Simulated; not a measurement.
**Calculated with an electronic-structure code: EuN, relaxation**

input.yaml:

```yaml
crystal:
  lattice:
    - [2.46293277, 2.46293277, 0.0]
    - [-2.46293277, 2.46293277, 0.0]
    - [0.0, 0.0, 4.92586554]
  atoms:
    - { symbol: Eu, position: [0.0, 0.0, 0.0], spin: 6.0 }
    - { symbol: Eu, position: [0.5, 0.5, 0.5], spin: 6.0 }
    - { symbol: "N", position: [0.0, 0.0, 0.5] }
    - { symbol: "N", position: [0.5, 0.5, 0.0] }
kpoints:
  mp_grid: { grid: [7, 7, 5], shift: [0, 0, 0] }
magnetization:
  spin_polarized: true
scf:
  occupations: { method: gaussian, width: 0.0239 }
  lower_state_search: "off"
hamiltonian:
  pseudopotentials: { kind: paw }
  xc: pbe
basis:
  ecutwfc: 420
  fft_grid_basis: typed
relax:
  max_steps: 60
  cell: { p_target: 0.0 }
  f_tol: 0.03
output:
  forces: true
  stress: true
  eigenvalues: true
  bader: true
  populations: true
  elf: true
  write_potential: true
  volumetric_format: npy
  dos:
    e_range: [-12, 8]
    de: 0.05
    projected: { site_lists: { Eu: [Eu], "N": ["N"] } }
  write_density: true
checkpoint:
  read: saved_state
```

Run with:

```bash
dft run input.yaml --threads 2 --pin off --max-ram 4096MiB --backend cpu --events-out ev --progress --plain --runs-dir out
```

Origin of the cell: a known structure type with other elements, at an estimated volume, so it need not be a known compound.

The saved state is a converged single point of the same cell, with its larger moments on Eu1 up, Eu2 up, N3 down, N4 down.

Steps («new basis» is an SCF on plane waves selected anew at the same cell):

```csv
step,ΔF (meV/atom),max force component (eV/Å),P (GPa),volume (Å³),SCF iterations,step was
1,0.0,0.000,9.48,59.76,13,accepted
2,-0.1,0.000,-7.06,68.28,13,accepted
3,-26.9,0.000,-0.77,64.37,10,accepted
4,-27.3,0.000,0.08,63.92,6,accepted
5,-27.3,0.000,0.00,63.96,6,accepted
6,-30.2,0.000,0.24,63.96,8,new basis
7,-30.1,0.000,0.01,64.08,6,accepted
8,-30.2,0.000,0.01,64.08,7,new basis
```

Step 1, with forces in eV/Å:

```xyz
4
Lattice="2.463 2.463 0.000 -2.463 2.463 0.000 0.000 0.000 4.926" Properties=species:S:1:pos:R:3:forces:R:3 pbc="T T T" step=1
Eu    0.000    0.000    0.000    0.000    0.000    0.000
Eu    0.000    2.463    2.463    0.000    0.000    0.000
N     0.000    0.000    2.463    0.000    0.000    0.000
N     0.000    2.463    0.000    0.000    0.000    0.000
```

Step 2, with forces in eV/Å:

```xyz
4
Lattice="2.574 2.574 0.000 -2.574 2.574 0.000 0.000 0.000 5.153" Properties=species:S:1:pos:R:3:forces:R:3 pbc="T T T" step=2
Eu    0.000    0.000    0.000    0.000    0.000    0.000
Eu    0.000    2.574    2.577    0.000    0.000    0.000
N     0.000    0.000    2.577    0.000    0.000    0.000
N     0.000    2.574    0.000    0.000    0.000    0.000
```

Step 3, with forces in eV/Å:

```xyz
4
Lattice="2.524 2.524 0.000 -2.524 2.524 0.000 0.000 0.000 5.052" Properties=species:S:1:pos:R:3:forces:R:3 pbc="T T T" step=3
Eu    0.000    0.000    0.000    0.000    0.000    0.000
Eu    0.000    2.524    2.526    0.000    0.000    0.000
N     0.000    0.000    2.526    0.000    0.000    0.000
N     0.000    2.524    0.000    0.000    0.000    0.000
```

Step 6, with forces in eV/Å:

```xyz
4
Lattice="2.519 2.519 0.000 -2.519 2.519 0.000 0.000 0.000 5.041" Properties=species:S:1:pos:R:3:forces:R:3 pbc="T T T" step=6
Eu    0.000    0.000    0.000    0.000    0.000    0.000
Eu    0.000    2.519    2.520    0.000    0.000    0.000
N     0.000    0.000    2.520    0.000    0.000    0.000
N     0.000    2.519    0.000    0.000    0.000    0.000
```

Step 8, with forces in eV/Å:

```xyz
4
Lattice="2.520 2.520 0.000 -2.520 2.520 0.000 0.000 0.000 5.044" Properties=species:S:1:pos:R:3:forces:R:3 pbc="T T T" step=8
Eu    0.000    0.000    0.000    0.000    0.000    0.000
Eu    0.000    2.520    2.522    0.000    0.000    0.000
N     0.000    0.000    2.522    0.000    0.000    0.000
N     0.000    2.520    0.000    0.000    0.000    0.000
```

| Quantity | Value |
| --- | --- |
| Free energy lowered by | 30.2 meV/atom |
| Volume change | 7.23 % |
| Final pressure | 0.01 GPa |
| Relaxation steps listed | 8 |
| Formation energy (elements under the same functional, gases as molecules, uncorrected) | -0.964 eV/atom |
| Site moments at the end (small spheres, which read low) | Eu1 +6.2, Eu2 +6.2, N3 -0.4, N4 -0.4 μB |
| Total moment | 12.00 μB |

Caveats: f shells without a U or exact exchange are poorly placed; no spin-orbit coupling, though heavy elements are present; the relaxation held the start's symmetry, so the end may be a saddle point.

It ran for 37 s on 2 threads of Arm Neoverse V2, with other jobs on the host, peak memory 0.42 GiB, from a saved density.
